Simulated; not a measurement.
FeB-type GdSi

Method: PBE, scalar-relativistic; collinear spin; PAW, 420 eV, Γ-centred 4×8×6 mesh, 0.05 eV Gaussian smearing; PAW files: the program's generated set soft_2.

```yaml
crystal:
  lattice:
    - [7.98788, 0.00000, 0.00000]
    - [0.00000, 3.87902, 0.00000]
    - [0.00000, 0.00000, 5.76152]
  atoms:
    - { symbol: Gd, position: [0.82068, 0.25000, 0.11480] }
    - { symbol: Gd, position: [0.32068, 0.25000, 0.38520] }
    - { symbol: Gd, position: [0.17932, 0.75000, 0.88520] }
    - { symbol: Gd, position: [0.67932, 0.75000, 0.61480] }
    - { symbol: Si, position: [0.96415, 0.25000, 0.62544] }
    - { symbol: Si, position: [0.46415, 0.25000, 0.87456] }
    - { symbol: Si, position: [0.03585, 0.75000, 0.37456] }
    - { symbol: Si, position: [0.53585, 0.75000, 0.12544] }
```

The start was a prototype's sites filled with these elements; the Crystallography Open Database holds the compound in this structure.

Magnetic state: ferromagnetic, site spin moments Gd 7.05 μB.

The cell is relaxed to zero pressure at this level.

Path: Γ–X–S–Y–Γ–Z–U–R–T–Z | X–U | Y–T | S–R, with Γ = (0.000, 0.000, 0.000), X = (0.500, 0.000, 0.000), S = (0.500, 0.500, 0.000), Y = (0.000, 0.500, 0.000), Z = (0.000, 0.000, 0.500), U = (0.500, 0.000, 0.500), R = (0.500, 0.500, 0.500), T = (0.000, 0.500, 0.500) in reciprocal vectors of the calculation's cell.

Task: Is it a metal or an insulator, and if it has a gap, where are the band edges on this path?

Result: A metal: bands cross the Fermi level.

Levels between -6 and 6 eV from the Fermi level at the path's named points:
| point | spin | below E_F (eV) | above E_F (eV) |
| --- | --- | --- | --- |
| Γ | up | -5.81 -5.48 -4.65 -4.48 -4.46 -4.45 -4.45 -4.44 -4.44 -4.43 -4.43 -4.43 -4.43 -4.42 -4.42 -4.42 -4.41 -4.41 -4.41 -4.40 -4.40 -4.39 -4.39 -4.38 -4.38 -4.37 -4.36 -4.36 -4.35 -4.34 -4.14 -3.11 -2.77 -2.46 -2.00 -1.46 -1.46 -1.36 | 0.25 0.50 0.87 0.99 1.01 1.30 1.40 1.44 1.88 2.18 2.30 2.65 3.10 3.34 3.73 4.34 4.52 4.80 4.81 5.32 5.34 5.47 5.88 |
| Γ | down | -5.66 -5.18 -4.22 -2.78 -2.42 -2.33 -1.83 -1.67 -1.20 -0.90 | 0.29 0.33 0.45 0.53 0.58 0.59 0.64 0.67 0.68 0.69 0.69 0.75 0.79 0.80 0.83 0.83 0.83 0.83 0.84 0.86 0.86 0.87 0.88 0.92 0.92 0.93 0.98 1.11 1.34 1.41 1.77 1.78 2.02 2.14 2.26 2.44 2.55 3.01 3.15 3.44 3.96 4.20 4.23 5.13 5.33 5.67 |
| X | up | -5.74 -5.74 -4.48 -4.48 -4.46 -4.46 -4.45 -4.45 -4.44 -4.44 -4.43 -4.43 -4.42 -4.42 -4.42 -4.42 -4.41 -4.41 -4.40 -4.40 -4.39 -4.39 -4.38 -4.38 -4.38 -4.38 -4.37 -4.37 -4.34 -4.34 -3.65 -3.65 -2.01 -2.01 -1.90 -1.90 -1.61 -1.61 | 0.25 0.25 0.50 0.50 0.71 0.71 2.01 2.01 2.43 2.43 2.64 2.64 3.07 3.07 3.96 3.96 4.44 4.44 5.36 5.36 5.88 5.88 |
| X | down | -5.54 -5.54 -3.44 -3.44 -2.07 -2.07 -1.69 -1.69 -1.19 -1.19 | 0.14 0.14 0.57 0.57 0.58 0.58 0.61 0.61 0.69 0.69 0.78 0.78 0.78 0.78 0.81 0.81 0.82 0.82 0.83 0.83 0.87 0.87 0.92 0.92 0.96 0.96 0.96 0.96 1.26 1.26 1.40 1.40 1.73 1.73 2.91 2.91 3.25 3.25 3.52 3.52 3.96 3.96 4.60 4.60 5.21 5.21 |
| S | up | -4.47 -4.47 -4.47 -4.47 -4.45 -4.45 -4.45 -4.45 -4.42 -4.42 -4.42 -4.42 -4.40 -4.40 -4.40 -4.40 -4.38 -4.38 -4.38 -4.38 -4.37 -4.37 -4.37 -4.37 -4.35 -4.35 -4.35 -4.35 -2.99 -2.99 -2.99 -2.99 -2.11 -2.11 -2.11 -2.11 -0.94 -0.94 -0.94 -0.94 | 2.98 2.98 2.98 2.98 3.39 3.39 3.39 3.39 4.80 4.80 4.80 4.80 5.19 5.19 5.19 5.19 5.60 5.60 5.60 5.60 |
| S | down | -2.86 -2.86 -2.86 -2.86 -1.82 -1.82 -1.82 -1.82 -0.24 -0.24 -0.24 -0.24 | 0.69 0.69 0.69 0.69 0.73 0.73 0.73 0.73 0.79 0.79 0.79 0.79 0.87 0.87 0.87 0.87 0.88 0.88 0.88 0.88 0.89 0.89 0.89 0.89 0.94 0.94 0.94 0.94 3.81 3.81 3.81 3.81 4.21 4.21 4.21 4.21 5.79 5.79 5.79 5.79 |
| Y | up | -4.47 -4.47 -4.46 -4.46 -4.45 -4.45 -4.43 -4.43 -4.42 -4.42 -4.41 -4.41 -4.41 -4.41 -4.39 -4.39 -4.39 -4.39 -4.38 -4.38 -4.37 -4.37 -4.37 -4.37 -4.36 -4.36 -4.36 -4.36 -3.01 -3.01 -2.96 -2.96 -2.20 -2.20 -2.14 -2.14 -1.02 -1.02 -0.56 -0.56 | 2.51 2.51 2.52 2.52 3.68 3.68 3.92 3.92 4.65 4.65 4.68 4.68 4.71 4.71 5.20 5.20 5.38 5.38 5.53 5.53 |
| Y | down | -2.83 -2.83 -2.83 -2.83 -1.94 -1.94 -1.85 -1.85 -0.37 -0.37 | 0.17 0.17 0.68 0.68 0.68 0.68 0.70 0.70 0.78 0.78 0.78 0.78 0.79 0.79 0.86 0.86 0.86 0.86 0.87 0.87 0.87 0.87 0.89 0.89 0.90 0.90 0.96 0.96 0.96 0.96 3.29 3.29 3.34 3.34 4.58 4.58 4.71 4.71 5.47 5.47 5.67 5.67 5.74 5.74 |
| Z | up | -5.92 -5.92 -4.48 -4.48 -4.47 -4.47 -4.47 -4.47 -4.45 -4.45 -4.44 -4.44 -4.41 -4.41 -4.41 -4.41 -4.41 -4.41 -4.39 -4.39 -4.38 -4.38 -4.37 -4.37 -4.37 -4.37 -4.36 -4.36 -4.35 -4.35 -3.67 -3.67 -2.21 -2.21 -2.04 -2.04 -1.06 -1.06 -0.36 -0.36 | 1.07 1.07 1.16 1.16 1.77 1.77 1.96 1.96 2.11 2.11 3.33 3.33 3.44 3.44 3.95 3.95 4.75 4.75 5.23 5.23 |
| Z | down | -5.64 -5.64 -3.39 -3.39 -2.20 -2.20 -1.84 -1.84 -0.76 -0.76 -0.26 -0.26 | 0.35 0.35 0.64 0.64 0.66 0.66 0.69 0.69 0.72 0.72 0.77 0.77 0.80 0.80 0.84 0.84 0.87 0.87 0.88 0.88 0.90 0.90 0.95 0.95 0.99 0.99 1.13 1.13 1.89 1.89 2.03 2.03 2.72 2.72 2.78 2.78 2.94 2.94 4.32 4.32 4.33 4.33 4.95 4.95 5.50 5.50 5.94 5.94 |
| U | up | -4.48 -4.48 -4.48 -4.48 -4.47 -4.47 -4.46 -4.46 -4.44 -4.44 -4.42 -4.42 -4.42 -4.42 -4.40 -4.40 -4.39 -4.39 -4.38 -4.38 -4.37 -4.37 -4.37 -4.37 -4.36 -4.36 -4.36 -4.36 -2.74 -2.74 -2.40 -2.40 -2.15 -2.15 -1.59 -1.59 -0.19 -0.19 | 0.62 0.62 0.91 0.91 2.06 2.06 2.35 2.35 2.41 2.41 3.46 3.46 3.61 3.61 3.69 3.69 4.55 4.55 5.68 5.68 5.77 5.77 |
| U | down | -5.90 -5.90 -2.67 -2.67 -2.17 -2.17 -2.06 -2.06 -1.31 -1.31 -0.12 -0.12 | 0.50 0.50 0.63 0.63 0.67 0.67 0.67 0.67 0.75 0.75 0.76 0.76 0.76 0.76 0.88 0.88 0.89 0.89 0.89 0.89 0.89 0.89 0.98 0.98 1.01 1.01 1.13 1.13 1.40 1.40 1.81 1.81 2.90 2.90 3.18 3.18 3.28 3.28 4.19 4.19 4.46 4.46 4.64 4.64 5.55 5.55 |
| R | up | -4.49 -4.49 -4.49 -4.49 -4.44 -4.44 -4.44 -4.44 -4.42 -4.42 -4.42 -4.42 -4.41 -4.41 -4.41 -4.41 -4.39 -4.39 -4.39 -4.39 -4.38 -4.38 -4.38 -4.38 -4.35 -4.35 -4.35 -4.35 -3.41 -3.41 -3.41 -3.41 -1.88 -1.88 -1.88 -1.88 -0.66 -0.66 -0.66 -0.66 | 2.07 2.07 2.07 2.07 3.29 3.29 3.29 3.29 4.67 4.67 4.67 4.67 4.83 4.83 4.83 4.83 |
| R | down | -3.23 -3.23 -3.23 -3.23 -1.66 -1.66 -1.66 -1.66 -0.01 -0.01 -0.01 -0.01 | 0.64 0.64 0.64 0.64 0.75 0.75 0.75 0.75 0.77 0.77 0.77 0.77 0.87 0.87 0.87 0.87 0.90 0.90 0.90 0.90 0.91 0.91 0.91 0.91 0.95 0.95 0.95 0.95 2.91 2.91 2.91 2.91 4.13 4.13 4.13 4.13 5.45 5.45 5.45 5.45 5.91 5.91 5.91 5.91 |
| T | up | -4.57 -4.57 -4.46 -4.46 -4.45 -4.45 -4.44 -4.44 -4.42 -4.42 -4.42 -4.42 -4.41 -4.41 -4.40 -4.40 -4.39 -4.39 -4.38 -4.38 -4.38 -4.38 -4.38 -4.38 -4.36 -4.36 -4.33 -4.33 -3.98 -3.98 -3.15 -3.15 -1.91 -1.91 -1.52 -1.52 -0.35 -0.35 | 0.23 0.23 0.61 0.61 1.07 1.07 3.70 3.70 3.73 3.73 4.63 4.63 4.83 4.83 4.94 4.94 5.54 5.54 |
| T | down | -3.83 -3.83 -2.89 -2.89 -1.79 -1.79 -1.24 -1.24 | 0.18 0.18 0.32 0.32 0.59 0.59 0.59 0.59 0.73 0.73 0.75 0.75 0.79 0.79 0.80 0.80 0.84 0.84 0.86 0.86 0.86 0.86 0.88 0.88 0.90 0.90 0.92 0.92 1.10 1.10 1.34 1.34 1.61 1.61 2.10 2.10 4.37 4.37 4.52 4.52 5.72 5.72 5.92 5.92 5.95 5.95 |

Without a U the 4f levels of Gd lie too near the Fermi level, so their share of the states there, and what hangs on it, is overstated. No spin–orbit coupling, a notable omission for heavy elements. The run wasn't fully tested for a lower electronic state. Site moments are of spin, integrated over atomic spheres.

Cost: the run behind this (8 atoms in its input, 3 SCF iterations) needed 3.1 min of wall time on 4 threads of Arm Neoverse V1, with a peak memory of 3 GiB. Launch command: `dft run input.yaml --threads 4 --pin off --max-ram 8192MiB --backend cpu --events-out ev --progress --plain --runs-dir out`. The host was shared, so the time is rough. The program was a development build.
